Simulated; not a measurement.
Computed with an electronic-structure code, DFT PBE, scalar-relativistic, plane waves, PAW. Several structures of Si₃GeO₈ were relaxed, and the powder pattern of one of them was computed from 10° to 70° in 2θ (λ = 1.5406 Å; lines under 1 % are left out).

Cu Kα1 powder pattern (kinematic, no thermal factors).
```tsv
2θ (°)	relative intensity
11.61	3
16.52	4
20.24	100
23.45	2
26.24	3
28.73	2
33.32	20
33.40	10
35.47	1
37.48	1
39.23	2
39.37	3
41.15	8
44.62	2
52.45	12
52.56	6
59.49	3
59.65	7
63.72	1
69.97	5
```

Task: Which structure gives it?
A. Space group P-4m2 (No. 115), tetragonal, a = 5.361 Å, c = 7.618 Å. Si on a site of symmetry -4m2 is surrounded by 4 O at 1.62 Å; Ge is surrounded by 4 O at 1.72 Å; O on its first site is surrounded by 2 Si at 1.62 Å; 2 more sites not described.
B. Space group R-3 (No. 148), trigonal, a = 6.531 Å, c = 7.681 Å. Around Si lie 6 O at 1.79–1.89 Å; Ge is surrounded by 6 O at 1.96 Å; O on a site of symmetry 1 is surrounded by 2 Si at 1.79–1.81 Å and 1 Ge at 1.96 Å; 1 more site not described.
C. Space group Cmmm (No. 65), orthorhombic, a = 6.050 Å, b = 6.101 Å, c = 5.494 Å. Si on a site of symmetry mm2 is surrounded by 6 O at 1.79–1.83 Å; Ge is surrounded by 6 O at 1.87–1.92 Å; O on a site of symmetry m has 2 Si at 1.77–1.83 Å and 1 Ge at 1.87 Å; 3 more sites not described.
D. Space group P-4 (No. 81), tetragonal, a = 5.016 Å, c = 7.474 Å. Around Si on a site of symmetry -4 lie 4 O at 1.63 Å; Ge has 4 O at 1.75 Å; around O on its first site lie 2 Si at 1.63 Å; 2 more sites not described.

Result: A. Its strongest line, at 2θ = 20.24°, has d = λ/(2 sin θ) = 4.384 Å and is the (1 0 1) reflection of the conventional P-4m2 cell with a = 5.361 Å, c = 7.618 Å. The others have their strongest lines at 33.7° (B); 29.3° (C); 21.3° (D).

The cells needn't be stable.
